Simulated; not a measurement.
Theory: DFT PBE, scalar-relativistic, plane waves, PAW. Settings: cutoff 420 eV, Γ-centred meshes spaced at most about 0.3 Å⁻¹, and about 0.25 Å⁻¹ or finer for metals (2π included), Gaussian smearing. No spin polarisation.

Each guess is relaxed in cell and atoms at zero pressure, on a coarse mesh first where it starts far from rest and then on a converged one. The steps can't lower the symmetry of the start, but it can rise. Energies are static (0 K, no zero-point motion).

Two unrelaxed guesses for GaAs₅:

A.

```
CELL_PARAMETERS angstrom
5.22942 0.00000 0.00000
-2.61471 4.52881 0.00000
0.00000 0.00000 6.10190
ATOMIC_POSITIONS crystal
Ga 0.00000 0.00000 0.00000
As 0.33333 0.66667 0.73462
As 0.33333 0.66667 0.26538
As 0.66667 0.33333 0.26538
As 0.66667 0.33333 0.73462
As 0.00000 0.00000 0.50000
```

B.

```
CELL_PARAMETERS angstrom
5.76872 0.00000 0.00000
-2.88436 4.99586 0.00000
0.00000 0.00000 4.74634
ATOMIC_POSITIONS crystal
Ga 0.00000 0.00000 0.00000
As 0.33333 0.66667 0.00000
As 0.66667 0.33333 0.00000
As 0.50000 0.00000 0.50000
As 0.50000 0.50000 0.50000
As 0.00000 0.50000 0.50000
```

Problem. Do they relax into the same structure? If not, which is lower?

Solution. No. A ends lower, by 145 meV/atom. A: P6/mmm at 24.1 Å³/atom → P6/mmm at 20.7 Å³/atom; B: P6/mmm at 22.8 Å³/atom → P6/mmm (CaCu5 type) at 21.6 Å³/atom. Counting As atoms around Ga (those within 1.25 times the shortest such distance or 1.15 times the sum of covalent radii; a plus sign parts nearer from farther groups; the shortest distance is added where it is long for a bond), the end of A has Ga 2+12 from 3.0 Å and the end of B has Ga 6+12 from 3.1 Å. The end of A holds As–As pairs (shortest 2.53 Å); in the end of B the shortest As–As distance is 2.72 Å, near bonding range too. End of A. Conventional cell: a = 4.925 Å, c = 5.917 Å. Ga is surrounded by 2 As at 2.96 Å and 12 As at 3.31 Å; around As on a site of symmetry 3m lie 1 As at 2.53 Å, 3 As at 2.84 Å, 3 As at 3.11 Å and 3 Ga at 3.31 Å; As on a site of symmetry 6/mmm is surrounded by 2 Ga at 2.96 Å and 12 As at 3.11 Å. End of B. Conventional cell: a = 5.442 Å, c = 5.061 Å. Around Ga lie 6 As at 3.14 Å and 12 As at 3.72 Å; around As on a site of symmetry -6m2 lie 9 As at 2.98–3.14 Å and 3 Ga at 3.14 Å; As on a site of symmetry mmm is surrounded by 4 As at 2.72 Å and 4 As at 2.98 Å.

Ends held by symmetry can be saddle points. Even the lowest of the cells shown lies +0.30 eV/atom against the elements. Some structure types and database cells were kept out of the candidates from the start, so a known form may be missing.
